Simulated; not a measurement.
This input for SrIr2 in the MgCu2-type structure was spoiled on purpose:

```yaml
crystal:
  lattice:
    - [0.0, 3.8721392032, 3.8721392032]
    - [3.8721392032, 0.0, 3.8721392032]
    - [3.8721392032, 3.8721392032, 0.0]
  atoms:
    - { symbol: Sr, position: [0.75, 0.75, 0.75] }
    - { symbol: Sr, position: [0.5, 0.5, 0.5] }
    - { symbol: Ir, position: [0.125, 0.125, 0.125] }
    - { symbol: Ir, position: [0.625, 0.125, 0.125] }
    - { symbol: Ir, position: [0.125, 0.625, 0.125] }
    - { symbol: Ir, position: [0.125, 0.125, 0.625] }
basis:
  ecutwfc: 420
  ecutrho_ratio: 4
kpoints:
  mp_grid: { grid: [6, 6, 6], kspacing: 0.3 }
hamiltonian:
  xc: pbe
scf:
  occupations: { method: gaussian, width: 0.05 }
  max_iter: 50
output:
  forces: true
  stress: true
```

Launched as:
```sh
dft run input.yaml --threads 4 --pin off --max-ram 7168MiB --backend cpu --events-out ev --progress --plain --runs-dir out
```

Problem. What is wrong with it?

Solution. Both a mesh and a spacing. Against the sound input: kpoints.mp_grid.kspacing: 0.3 (the cap on iterations is only a precaution).

What the program printed:

```
Error: invalid value for `kpoints.mp_grid.kspacing`: mutually exclusive with `grid` — set one or the other
```

The input was refused before any iteration. Cost: 0.05 s on 4 threads of Intel(R) Xeon(R) 6975P-C (Granite Rapids), on a shared host, peak memory 0.086 GiB. The run before the change (PBE, 420 eV, 6×6×6 mesh) gave:

| run | P (GPa) | gap on the mesh (eV) | cell moment (μB) | largest force component (eV/Å) |
| --- | --- | --- | --- | --- |
| sound | 0.0 | metal | – | 0.000 |

The compound is reported in the structure type of the start.
